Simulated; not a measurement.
All cells: G0W0@PBE, full frequency by contour deformation, all-electron datasets in plane waves (scalar-relativistic, Gaussian nuclei); response cutoff 200 eV, empty bands to 200 eV, primitive cells on a 4×4×4 mesh, no spin-orbit coupling. Band edges are those of the mesh. The mesh is coarse, the sums aren't at the basis limit and many cells are compressed or hypothetical, so the values aren't those of the ambient crystals.

(1) Which cell has the electronic dielectric constant on this mesh equal to 5.8?
A. Li2O (Fm-3m), 3 atoms, 7.4 Å³ an atom
B. BeS (F-43m), 2 atoms, 14.0 Å³ an atom
C. MgO (Fm-3m), 2 atoms, 8.4 Å³ an atom

## Answers

(1) B. The others: Li2O 2.8, MgO 3.1.

Model cells at fixed atoms, which needn't be the relaxed known crystals. Coarse meshes can put the dielectric constant off by a tenth and more.
